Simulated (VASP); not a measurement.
Set up this calculation in VASP 6.6.1, as the native input.

* Task: single point
* Functional: PBE
* Potentials or basis: VASP PAW PBE potentials, release 64 (B, Sb, Al)
* Cutoff: 520 eV
* k mesh: 6 × 6 × 4
* Occupations: fermi-dirac, width 0.02 eV
* Spin: no spin polarisation
* Dipole correction: no
* Further INCAR settings: ALGO = Normal; EDIFF = 1e-07; NBANDS = 16

The structure of AlBSb2 lies in POSCAR:

```
AlBSb2
1.0
    4.0918206742      0.0000000000      0.0000000000
    0.0000000000      4.0064825949      0.0000000000
    0.0000000000      0.0000000000      5.8800653373
B Sb Al
1 2 1
Direct
    0.0000000000      0.0000000000     -0.0003260346
    0.0000000000      0.5000000000      0.2162509977
    0.5000000000      0.0000000000      0.7859980949
    0.5000000000      0.5000000000      0.4980769420
```

The cell was built by a generator and needn't be a form met in nature.

The cell isn't the ideal one: uniaxial_x strain +2.1%.

One way to write it, as run:

INCAR

```
SYSTEM = AlBSb2
PREC = Accurate
ENCUT = 520
EDIFF = 1E-7
ISMEAR = -1
SIGMA = 0.02
LREAL = .False.
LASPH = .True.
NELM = 100
ALGO = Normal
ISIF = 2
LWAVE = .False.
LCHARG = .False.
GGA = PE
NBANDS = 16
```

KPOINTS

```
regular mesh
0
Gamma
  6 6 4
  0 0 0
```

Potentials or basis: VASP PAW PBE potentials, release 64 (B, Sb, Al).

The run is started by

```sh
$ cat potpaw_PBE.64/B/POTCAR potpaw_PBE.64/Sb/POTCAR potpaw_PBE.64/Al/POTCAR > POTCAR
$ mpirun -np 1 vasp_std > vasp.out
```

Results of the run:

```yaml
Pressure: 0.0 GPa
Largest_force: 0.173 eV/Å
Band_gap_on_the_k_mesh: none (metal or under the smearing width)
```

Run time: 40 s on 1 thread of AMD EPYC 9R45 96-Core Processor (Zen 5) (shared host), peak memory 0.21 GiB.
